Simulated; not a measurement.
Computed with DFT PBE, scalar-relativistic, plane waves, PAW. Settings: cutoff 420 eV, Γ-centred meshes spaced at most about 0.3 Å⁻¹, and about 0.25 Å⁻¹ or finer for metals (2π included), Gaussian smearing. No spin polarisation.

These are static total energies at zero pressure.

Compare these two cells of Hg3IrN2, each relaxed at this level.

A.

Space group P6/mmm (No. 191). a = 5.911 Å, b = 5.911 Å, c = 4.945 Å, α = 90.00°, β = 90.00°, γ = 120.00°
```csv
atom,site,symmetry,x,y,z
Hg,3f,mmm,0.5000,0.0000,0.0000
Ir,1a,6/mmm,0.0000,0.0000,0.0000
N,2e,6mm,0.0000,0.0000,0.6153
```

B.

Space group P-6m2 (No. 187). a = 5.323 Å, b = 5.323 Å, c = 5.508 Å, α = 90.00°, β = 90.00°, γ = 120.00°
```
atom  site  symmetry       x       y       z
  Hg    1a      -6m2  0.0000  0.0000  0.0000
  Hg    1d      -6m2  0.3333  0.6667  0.5000
  Hg    1c      -6m2  0.3333  0.6667  0.0000
  Ir    1b      -6m2  0.0000  0.0000  0.5000
   N    2i       3m.  0.6667  0.3333  0.6011
```

**Question.** Which is lower in energy, and by how much?

**Answer.** A is lower, by 0.54 eV/atom. A has space group P6/mmm (No. 191), 24.9 Å³/atom and no gap on its mesh; B has space group P-6m2 (No. 187), 22.5 Å³/atom and no gap. Counting N atoms around Hg and Ir (those within 1.25 times the shortest such distance or 1.15 times the sum of covalent radii; a plus sign parts nearer from farther groups; the shortest distance is added where it is long for a bond; a slash parts the counts of unlike sites), A has Hg 4+4 from 3.5 Å, Ir 2 and B has Hg 6 from 3.1 Å/6+6 from 3.8 Å, Ir 6 from 3.1 Å. A holds N–N pairs (shortest 1.14 Å); B holds N–N pairs as short as in free N₂ molecules (shortest 1.11 Å). The lower one is the more open, so pressure narrows the difference. Even the lower one lies +0.21 eV/atom against the reference forms of the elements (uncorrected), so neither is stable at this level. In A, Hg has 4 Hg at 2.96 Å, 2 Ir at 2.96 Å and 4 N at 3.51 Å; Ir has 2 N at 1.90 Å and 6 Hg at 2.96 Å; N is surrounded by 1 N at 1.14 Å, 1 Ir at 1.90 Å, 1 Ir at 3.04 Å and 6 Hg at 3.51 Å. In B, Hg on its first site is surrounded by 2 Ir at 2.75 Å and 3 Hg at 3.07 Å; around Ir lie 2 Hg at 2.75 Å, 3 Hg at 3.07 Å and 6 N at 3.12 Å; N is surrounded by 1 N at 1.11 Å, 3 Ir at 3.12 Å and 3 Hg at 3.12 Å; 2 more sites not described. Both come from invented guesses. The lowest form computed isn't among them: it has space group P4/mmm (No. 123), 24.6 Å³/atom and lies 110 meV/atom below the best shown.

These runs have no spin–orbit coupling, which can matter for Hg and Ir. A magnetic state wasn't ruled out in cells without spin, among them P6/mmm, P-6m2. Cells relaxed within their symmetry can be saddle points. Some candidate types were left out of the draw beforehand, so a known form may be missing.
